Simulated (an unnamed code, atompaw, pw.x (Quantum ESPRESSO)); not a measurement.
## Equation-of-state test of one PAW (atompaw) potential (carbon)

| Property | Result |
| --- | --- |
| Element | C |
| Generator | atompaw 4.2.0.5 |
| Type | PAW |
| Functional | PBE |
| Relativity | scalar-relativistic |
| Frozen core | [He] |
| Valence charge | 4 |
| Reference configuration | 2s2 2p2 |
| Partial waves | 2s (bound); 2s channel at 2.05 Ry; 2p (bound); 2p channel at 1 Ry; 3d channel at 0.3 Ry |
| Local potential | bessel scheme, radius 1.60 bohr |
| Core correction | smooth core density matched at 1.25 bohr |
| Augmentation charge | sinc compensation charge, radius 1.80 bohr; PAW radius 2.00 bohr; waves and projectors: bloechl |

Crystal test: bcc C in pw.x 7.5, no spin, 18³ k-points, Fermi–Dirac smearing 0.01 Ry, cutoffs 40/400 Ry. The reference is all-electron LAPW (unnamed code) with the same functional, mesh and smearing; V0 and B0 come from Birch–Murnaghan fits to the pressures at five volumes. Errors are pseudo minus all-electron; Δ is the rms difference of the E(V) curves that follow from these fits, minima aligned, over ±6 % about the mean V0. Mesh and smearing are coarse, so the numbers serve the comparison and aren't converged zero-temperature values; the lattice is a test structure that the element need not adopt.

```json
{"V (Å³/atom)": "6.226", "P all-electron (GPa)": "15.56", "P pseudo (GPa)": "16.96"}
{"V (Å³/atom)": "6.390", "P all-electron (GPa)": "9.46", "P pseudo (GPa)": "10.72"}
{"V (Å³/atom)": "6.554", "P all-electron (GPa)": "4.10", "P pseudo (GPa)": "5.24"}
{"V (Å³/atom)": "6.718", "P all-electron (GPa)": "-0.60", "P pseudo (GPa)": "0.43"}
{"V (Å³/atom)": "6.882", "P all-electron (GPa)": "-4.71", "P pseudo (GPa)": "-3.77"}
```

All-electron: a0 = 2.375 Å (V0 = 6.70 Å³/atom), B0 = 182.8 GPa.

Pseudopotential: mean pressure error (GPa): +1.15; a0 (Å): 2.379; a0 error (%): +0.19; B0 error (%): -0.3; Δ (meV/atom): 1.5.

Question: At the middle volume, how do free energy and pressure move when the wave cutoff is lowered (ecutrho held at 400 Ry)?

Answer:

```tsv
cutoff (Ry)	shift of F (meV/atom)	shift of P (GPa)
18	+109.0	-11.39
24	+8.7	-1.29
32	+0.7	-0.08
```

The 8 pw.x runs together took about 22 s on one core of a shared server CPU.
